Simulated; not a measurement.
Method: DFT PBE, scalar-relativistic, plane waves, PAW. Settings: cutoff 420 eV, Γ-centred meshes spaced at most about 0.3 Å⁻¹, and about 0.25 Å⁻¹ or finer for metals (2π included), Gaussian smearing. No spin polarisation in the final relaxations.

All energies are static (0 K, no zero-point motion). All come from trial cells, and lower structures may exist.

Question: Which of these relaxed structures of Ge2Sb3Se is the lowest in energy?
A. Space group P-3m1 (No. 164), trigonal, a = 5.116 Å, c = 6.340 Å. Ge is surrounded by 1 Sb at 2.83 Å, 3 Sb at 3.06 Å, 3 Se at 3.12 Å, 4 Sb at 3.51–3.66 Å and 3 Ge at 3.58 Å; Sb on a site of symmetry 3m has 1 Ge at 2.83 Å, 3 Ge at 3.06 Å, 3 Sb at 3.25 Å, 3 Se at 3.47 Å and 1 Ge at 3.51 Å; around Sb on a site of symmetry -3m lie 2 Se at 3.17 Å, 6 Sb at 3.25 Å and 6 Ge at 3.66 Å; Se is surrounded by 6 Ge at 3.12 Å, 2 Sb at 3.17 Å and 6 Sb at 3.47 Å.
B. Space group P4/mmm (No. 123), tetragonal, a = 5.811 Å, c = 5.651 Å. Around Ge lie 4 Sb at 2.83–2.91 Å; Sb on a site of symmetry 4/mmm is surrounded by 2 Se at 2.83 Å and 4 Ge at 2.91 Å; around Sb on a site of symmetry mmm lie 2 Ge at 2.83 Å and 2 Se at 2.91 Å; around Se lie 6 Sb at 2.83–2.91 Å.
C. Space group P6/mmm (No. 191), hexagonal, a = 6.568 Å, c = 4.530 Å. Ge is surrounded by 6 Sb at 2.95 Å; around Sb lie 4 Ge at 2.95 Å, 2 Se at 3.28 Å and 4 Sb at 3.28 Å; Se has 6 Sb at 3.28 Å.
D. Space group P-4m2 (No. 115), tetragonal, a = 4.028 Å, c = 9.552 Å. Ge has 5 Sb at 2.91–2.95 Å; Sb on a site of symmetry 2mm has 5 Ge at 2.91–2.95 Å; Sb on a site of symmetry -4m2 is surrounded by 4 Se at 2.85 Å; Se has 4 Sb at 2.85 Å.

Answer: D. It has space group P-4m2 (No. 115); the next, A, with space group P-3m1 (No. 164), lies 39 meV/atom higher. The shortest distance is 2.85 Å (Sb–Se) in the lowest and 2.83 Å (Ge–Sb) in the next. Even the lowest lies +0.20 eV/atom against the elements.

Weakly bound directions are ill-defined at this level, which has no dispersion term (P-4m2), and this can change margins and order among such cells. Spin–orbit coupling, which can matter for Sb, is left out. A magnetic state wasn't ruled out in cells without spin, among them P-4m2, P-3m1, P6/mmm, P4/mmm. Cells relaxed within their symmetry can be saddle points. Some types were kept out of the candidates beforehand, so the set may lack a known form.

Cost: 4 of the runs behind this (PBE cell relaxation; inputs of 6 atoms) needed 5.5 to 21 min of wall time each, on one thread of Intel Xeon at 2.5 GHz (Skylake/Cascade Lake). Launch command: `dft run input.yaml --threads 1 --pin off --max-ram 2560MiB --backend cpu --events-out ev --progress --plain --runs-dir out`. The hosts were shared with other jobs. The program was a development build.
